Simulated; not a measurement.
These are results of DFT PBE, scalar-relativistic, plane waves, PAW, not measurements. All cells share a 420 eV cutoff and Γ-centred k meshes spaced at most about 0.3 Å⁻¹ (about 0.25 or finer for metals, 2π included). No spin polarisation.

These are static total energies at zero pressure.

Two forms of Sn3H were relaxed alike.

1.

```
CELL_PARAMETERS angstrom
3.06212 1.76792 5.36120
-3.06212 1.76792 5.36120
0.00000 -3.53583 5.36120
ATOMIC_POSITIONS crystal
Sn 0.06686 0.43314 0.75000
Sn 0.75000 0.06686 0.43314
Sn 0.43314 0.75000 0.06686
Sn 0.93314 0.56686 0.25000
Sn 0.25000 0.93314 0.56686
Sn 0.56686 0.25000 0.93314
H 0.50000 0.50000 0.50000
H 0.00000 0.00000 0.00000
```

2.

```
CELL_PARAMETERS angstrom
3.34468 0.00000 0.00000
-1.67234 2.89658 0.00000
0.00000 0.00000 9.05803
ATOMIC_POSITIONS crystal
Sn 0.00000 0.00000 0.00000
Sn 0.66667 0.33333 0.67960
Sn 0.66667 0.33333 0.32040
H 0.00000 0.00000 0.50000
```

Problem. Which form is favoured at zero pressure, and by what margin per atom?

Solution. They are level within the accuracy (under 1 meV/atom apart). Cell 1 has space group R-3c (No. 167), 21.8 Å³/atom and no gap on its mesh; cell 2 has space group P-6m2 (No. 187), 21.9 Å³/atom and no gap. Even the lower one lies +0.30 eV/atom against the reference forms of the elements (uncorrected), so neither is stable at this level. In cell 1, around Sn lie 2 H at 2.49 Å; H has 6 Sn at 2.49 Å. In cell 2, around Sn on a site of symmetry -6m2 lie 12 Sn at 3.34–3.49 Å; around Sn on a site of symmetry 3m lie 3 H at 2.52 Å and 10 Sn at 3.25–3.49 Å; H has 6 Sn at 2.52 Å. Both come from invented guesses.

The k mesh leaves some 4 meV/atom of noise in the energy of each metallic cell. With hydrogen, zero-point motion can shift such differences by 10 meV/atom or more. Cells relaxed within their symmetry can be saddle points.
